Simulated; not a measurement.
Input

```yaml
crystal:
  lattice:
    - [3.2640714702, 0.0, 0.0]
    - [0.0, 3.2640714702, 0.0]
    - [0.0, 0.0, 3.2640714702]
  atoms:
    - { symbol: Bi, position: [0.0, 0.0, 0.0] }
hamiltonian:
  xc: rpbe
  pseudopotentials:
    kind: paw
    paw:
      Bi: "pseudopotentials/Bi.paw"
basis:
  ecutwfc: 420
  fft_grid_basis: typed
kpoints:
  mp_grid: { grid: [11, 11, 11], shift: [0, 0, 0] }
magnetization:
  spin_polarized: false
scf:
  occupations: { method: fermi_dirac, width: 0.1 }
  lower_state_search: "off"
output:
  stress: true
  write_density: true
  write_potential: true
  elf: true
  volumetric_format: npy
```

Output

```
Engine: dft, x86_64-unknown-linux-gnu
Pseudopotentials: kind: paw
Pseudopotential: Bi, paw, valence charge 15, recommended cutoff 420 eV (normal) 
Functional definition: RPBE
  parameter kappa = 0.804
  parameter beta = 0.06672455060314922
  exchange = rpbe_x(kappa = kappa, mu = beta*pi^2/3)
  correlation = pbe_c(beta = beta)
Crystal: 1 atoms, lattice volume = 34.776 Å³
Basis set: ecut = 420 eV, 691 PW (Γ)
Bands: 12, of which v1, the nominal top of the filled ones, is band 8 counted from 1 (7 counted from 0)
Symmetry: 48 space group operations
Space group: Pm-3m (ITA 221), of the structure as read, at distance tolerance 3.3e-5 Å
k-points: 56 of 1331
Non-local potential: Bi, projectors of the file, l = 0: 2, l = 1: 2, l = 2: 2, l = 3: 2
PAW form: soft (Blöchl's): semilocal exchange-correlation on the pseudo side does not see the compensation charge
PAW frozen core: Bi, regenerated for the run's functional, and the local potential with it (the file was generated under x = pbe(κ = 0.804, μ = 0.2195149727645171), c = pbe(β = 0.06672455060314922))
PAW one-centre angular grid: Bi, 590 points (default); XC on 64 Gauss nodes
Initial density: superposition of atomic densities (neutral atoms: chi_scale 0, normalization atom), corrected by the library's trained network
Initial wavefunctions: pseudopotential atomic-orbital guess
Functional: x = rpbe, c = pbe(β = 0.06672455060314922)
SCF iter   1: F=—  HF=-12412.060309 eV  |F-HF|=—  |Δ(HF+E_count)|=         —  Δρ=1.34e-3  dr2=4.12e-4  ethr=1.77e-3  ⟨swp⟩=5.4  Hψ=3863  notcnv=0
SCF iter   2: F=—  HF=-12412.059635 eV  |F-HF|=—  |Δ(HF+E_count)|=   6.74e-4  Δρ=3.92e-4  dr2=3.44e-5  ethr=2.75e-6  ⟨swp⟩=2.2  Hψ=1550  notcnv=0
SCF iter   3: F=—  HF=-12412.059702 eV  |F-HF|=—  |Δ(HF+E_count)|=   6.77e-5  Δρ=1.64e-4  dr2=6.11e-6  ethr=2.30e-7  ⟨swp⟩=2.0  Hψ=798  notcnv=0
iter 4 did not close the SCF: its close was put off for the readings that it lacked (scf_convergence_deferred on its scf_iter line)
SCF iter   4: F=-12412.059716 eV  HF=-12412.059716 eV  |F-HF|=7.81e-9  |Δ(HF+E_count)|=   1.41e-5  Δρ=1.79e-5  dr2=7.48e-8  ethr=4.07e-8  ⟨swp⟩=2.6  Hψ=1070  notcnv=0
iter 5 did not close the SCF: its close was put off for the readings that it lacked (scf_convergence_deferred on its scf_iter line)
SCF iter   5: F=-12412.059717 eV  HF=-12412.059717 eV  |F-HF|=2.45e-9  |Δ(HF+E_count)|=   2.93e-8  Δρ=4.90e-6  dr2=4.30e-9  ethr=4.99e-10  ⟨swp⟩=2.6  Hψ=1087  notcnv=0
SCF iter   6: F=-12412.059717 eV  HF=-12412.059717 eV  |F-HF|=1.56e-10  |Δ(HF+E_count)|=   2.20e-9  Δρ=8.11e-7  dr2=1.62e-10  ethr=2.87e-11  ⟨swp⟩=6.8  Hψ=4094  notcnv=0
SCF 1 converged in 6 iterations: F = -12412.059717 eV  dr2 = 1.62e-10
SCF converged after 6 iterations
Free energy (F): -12412.059717 eV
Harris-Foulkes:  -12412.059717 eV  (|F-HF|=1.56e-10)
Internal energy: -12412.038218 eV  (E = F + TS)
E sigma→0 (E₀):  -12412.048967 eV
Entropy (-TS):   -0.021499 eV (-21.499 meV/atom)
Fermi energy:    9.951332 eV
--- Per-component energies (eV) ---
  E_band       = -105.559612
  E_kinetic    = 301.923445
  E_local      = -1533.244823  (includes V_loc(G=0)·N_el)
  E_nonlocal   = 559.503303
  E_hartree    = 497.892136
  E_xc         = -151.236884
  E_vxc        = -143.772374  (∫ρ·V_xc dr)
  E_paw        = -10678.780882  (= ΣΔE_a)
  E_vpaw       = -285.753516  (= ΣTr[D̂ρ^β])
  E_aug_tail   = -0.000408  (compensation charges beyond the density's cutoff)
  E_ewald      = -1408.151996
  E_core_change = 0.057892  (= ΣΔE_core)
  E_smearing   = -0.021499  (= −TS)
  E_closure    = 0.000000  (closes the sum)
  Σ components = -12412.059717   (vs F -12412.059717, Δ=0.00e0)
--- Stress (GPa, compression-positive) ---
        1.970550       0.000000       0.000000
        0.000000       1.970550       0.000000
        0.000000       0.000000       1.970550
  P = ⅓ Tr σ = 1.9705 GPa (19.705 kbar)
--- Band table (eV; the first three rows and the last of 56) ---
  k-point 0: bands = ["-13.0099", "-13.0099", "-12.7030", "-12.7030", "-12.7030", "-3.0239", "13.1227", "13.1227", "13.1227", "16.3016", "17.7489", "17.7489"]
  k-point 1: bands = ["-13.0089", "-12.9894", "-12.7093", "-12.7093", "-12.7025", "-2.9229", "11.8265", "13.2357", "13.2357", "16.7412", "17.8300", "18.8898"]
  k-point 2: bands = ["-13.0062", "-12.9341", "-12.7263", "-12.7263", "-12.7011", "-2.6275", "9.7314", "13.5580", "13.5580", "17.1390", "18.0746", "21.4417"]
  k-point 55: bands = ["-12.8682", "-12.8679", "-12.8679", "-12.5901", "-12.5901", "2.3278", "8.6807", "8.6807", "8.7172", "15.1070", "15.5128", "15.5128"]
```

The RPBE equation of state behind this took 0.97 s of wall time on 2 threads (processor not recorded). The program was a development build.
